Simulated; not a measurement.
## Structure search for Sc3W

These are results of DFT PBE, scalar-relativistic, plane waves, PAW, not measurements. Settings: cutoff 420 eV, Γ-centred meshes spaced at most about 0.3 Å⁻¹, and about 0.25 Å⁻¹ or finer for metals (2π included), Gaussian smearing. Spin is collinear in cells that carry moments; the others ran without spin or lost their moments.

Energies over the elements count from the elements' standard structures at the same level, with no fitted energy shifts.

These are static total energies at zero pressure. Larger cells and other orderings weren't all tried, so the list isn't exhaustive. Spin–orbit coupling, which can matter for W, is left out. The magnetic state reached may not be the lowest.

Invented guesses were relaxed alike, and ends that match in structure, energy and magnetic state were merged. ΔE counts from the first row. Coordination counts all near atoms (those within 1.25 times the shortest distance at each site; a plus sign parts nearer from farther groups). The ends were matched against large subsets of the Crystallography Open Database and the Materials Project, so a missing match doesn't prove that a structure is unreported.

```tsv
#	reached from	type and space group	atoms	Å³/atom	coordination	ΔE (meV/atom)	gap on mesh (eV)	moments	in databases
1	TcIr3 type (P6_3/mmc)	Ni3Sn (D0_19), P6_3/mmc (No. 194)	8	20.7	Sc 12, W 12	0	0.00	none	no match
2	Dy3Ho type (Pm-3m)	Cu3Au (L1_2), Pm-3m (No. 221)	4	20.7	Sc 12, W 12	56	0.00	none	no match
3	Zn3Ag type (P-6m2)	P-6m2 (No. 187)	4	21.2	Sc 12, W 12	82	0.00	parallel, 0.3 μB	no match
4	LuAg3 type (Fm-3m)	BiF3 (D0_3), Fm-3m (No. 225)	4	20.4	Sc 8+6, W 8+6	95	0.00	none	no match
```

The lowest: Space group P6_3/mmc (No. 194), hexagonal, a = 6.227 Å, c = 4.940 Å. Sc has 4 W at 3.03–3.11 Å and 8 Sc at 3.04–3.18 Å; W has 12 Sc at 3.03–3.11 Å. Its energy over the elements is +0.20 eV/atom. A positive value: parting into the elements would lower its energy. An observed structure of this formula, if there is one, may be missing.

```cif
data_structure
_symmetry_space_group_name_H-M 'P6_3/mmc'
_symmetry_Int_Tables_number 194
_cell_length_a 6.2273
_cell_length_b 6.2273
_cell_length_c 4.9405
_cell_angle_alpha 90.000
_cell_angle_beta 90.000
_cell_angle_gamma 120.000
_cell_volume 165.92
loop_
_atom_site_label
_atom_site_type_symbol
_atom_site_symmetry_multiplicity
_atom_site_Wyckoff_symbol
_atom_site_fract_x
_atom_site_fract_y
_atom_site_fract_z
_atom_site_occupancy
Sc1 Sc 6 h 0.17042 0.34084 0.25000 1
W1 W 2 d 0.33333 0.66667 0.75000 1
```

The second: Space group Pm-3m (No. 221), cubic, a = 4.361 Å. Sc is surrounded by 4 W at 3.08 Å and 8 Sc at 3.08 Å; W has 12 Sc at 3.08 Å. Counting all near atoms, the first and the second both have Sc 12, W 12. Cells relaxed within their symmetry can be saddle points. Some candidate types were left out of the draw beforehand, so a known form may be missing.
